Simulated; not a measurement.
# Computed properties of BiTeBr (Janus 1T monolayer)

All numbers come from a plane-wave code. Note: simulated data, non-magnetic, for a generated structure that need not be the stable one.

A free-standing Janus 1T monolayer of BiTeBr, relaxed with r2SCAN. The sheet's in-plane cell has a = 4.321 Å, b = 4.321 Å (γ = 120.0°), and its outermost atoms lie 3.55 Å apart along the normal. Bi has 3 Te at 3.04 Å and 3 Br at 3.08 Å; Te has 3 Bi at 3.04 Å; Br has 3 Bi at 3.08 Å.

```xyz
3
Lattice="4.3207 0.0000 0.0000 -2.1603 3.7418 0.0000 0.0000 0.0000 30.5273" Properties=species:S:1:pos:R:3 pbc="T T F"
Bi    0.0000    0.0000    9.0255
Te    0.0000    2.4945   10.7602
Br    2.1603    1.2473    7.2143
```
Periodic in the plane only; c spans the vacuum.

Relaxed lattice by functional, symmetry kept:

| functional | k mesh | a (Å) | thickness (Å) |
| --- | --- | --- | --- |
| PBE | 6×6×1 | 4.350 | 3.56 |
| r2SCAN | 6×6×1 | 4.321 | 3.55 |
| PBEsol | 6×6×1 | 4.263 | 3.54 |
| LDA | 6×6×1 | 4.218 | 3.53 |
| HSE06 | 6×6×1 | 4.316 | 3.51 |

Gaps on the r2SCAN cell, each the least over its mesh and the special points:
```tsv
level	k mesh	gap (eV)	kind	edges	least direct gap (eV)	rough cost
LDA	12×12×1	1.50	indirect	K–Γ (0.70) → Γ	1.72	40 core-seconds
PBE	12×12×1	1.62	indirect	K–Γ (0.70) → Γ	1.86	50 core-seconds
PBE+SOC	12×12×1	0.83	indirect	K–Γ (0.75) → Γ	0.91	3 core-minutes
r2SCAN	12×12×1	1.93	indirect	K–Γ (0.70) → Γ	2.23	80 core-seconds
HSE06	6×6×1	2.21	indirect	K–Γ (0.70) → Γ	2.52	14 core-minutes
PBE0	6×6×1	2.83	indirect	K–Γ (0.70) → Γ	3.14	16 core-minutes
r2SCAN0	6×6×1	3.02	indirect	K–Γ (0.70) → Γ	3.37	25 core-minutes
```
PBE: smearing of 0.02 eV; the others have fixed occupations.
Wave cutoffs: 420 eV, 500 eV (r2SCAN, r2SCAN0).
Points off the special ones are mesh points or PBE's searched band edges, reused at the other levels. Run but not listed, since they were read on a mesh alone, on too coarse a mesh, or into states of the vacuum: LC-ωPBE.
Costs come from shared machines and give only the order; PBE's includes the band path. The runs had 4 threads of Arm Neoverse V1 (shared host).

With HSE06 the valence top lies at K–Γ (0.70 of the way from K) and the conduction bottom at Γ, 2.21 eV higher; the smallest vertical gap, at Γ, is 2.52 eV. Spin-orbit coupling changes the PBE gap by -0.789 eV, to 0.83 eV.

r2SCAN covers 52 % of the step from PBE to HSE06, while HSE06 needs about 10 times r2SCAN's rough cost (on a coarser mesh). Spin-orbit coupling moves the least or the direct gap by up to 0.95 eV, so it has to be included where a tenth of an eV counts. All these functionals give a gap of the same kind, indirect.

Only the levels marked +SOC include spin-orbit coupling.

For some runs the program warns that the potential is rough where the density is thin, which bears on empty states near the vacuum.
